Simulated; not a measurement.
## One structure, 3 elements: LiSb3, NaSb3, KSb3

Plane-wave DFT with scalar-relativistic PAW potentials, cutoff 420 eV, Γ-centred meshes chosen by cell and gap, Gaussian smearing with energies taken to zero width. Every cell was relaxed (cell and atoms) in a run of its own, within the symmetry of its start. Functional: PBE.

All members share space group Fm-3m and the same sites; only the element on one set of sites changes (Li, Na, K). Members needn't be the stable form of their composition. Energies over the elements, where given, are against the elements' standard states in the same functional (H₂, N₂, O₂ and halogens uncorrected, Hg as a solid). The first member:

Space group Fm-3m (No. 225). a = 7.448 Å, b = 7.448 Å, c = 7.448 Å, α = 90.00°, β = 90.00°, γ = 90.00°
```json
{"atom": "Li", "site": "4a", "symmetry": "m-3m", "x": "0.0000", "y": "0.0000", "z": "0.0000"}
{"atom": "Sb", "site": "4b", "symmetry": "m-3m", "x": "0.5000", "y": "0.0000", "z": "0.0000"}
{"atom": "Sb", "site": "8c", "symmetry": "-43m", "x": "0.2500", "y": "0.7500", "z": "0.7500"}
```

```csv
compound,V (Å³/atom),a (Å),energy over elements (eV/atom)
LiSb3,25.82,7.448,0.039
KSb3,30.36,7.861,0.108
```

Task: Predict the member with Na.

Result: V (Å³/atom) 27.58, a (Å) 7.613, energy over elements (eV/atom) 0.053. Interpolating linearly in period between Li and K would give 28.09 Å³/atom (1.9 % too large), with 0.073 eV/atom over the elements. Over the whole series the volume grows at each step down the group; all are metallic on the mesh; none is bound against its elements in this structure, and Li comes closest.

Spin-orbit coupling is left out, which matters for the bands of heavy elements.

Run times: 7 timed runs behind this took 2.2 to 49 s of wall time each (median 13 s), on one thread of AMD EPYC 7R43 (Zen 3) or Intel Xeon Platinum 8259CL (Skylake/Cascade Lake), where recorded. Launch command of the longest: `dft run input.yaml --threads 1 --pin off --max-ram 2560MiB --backend cpu --events-out ev --progress --plain --runs-dir out`. Some hosts were shared, so the times are rough. The program was a development build.
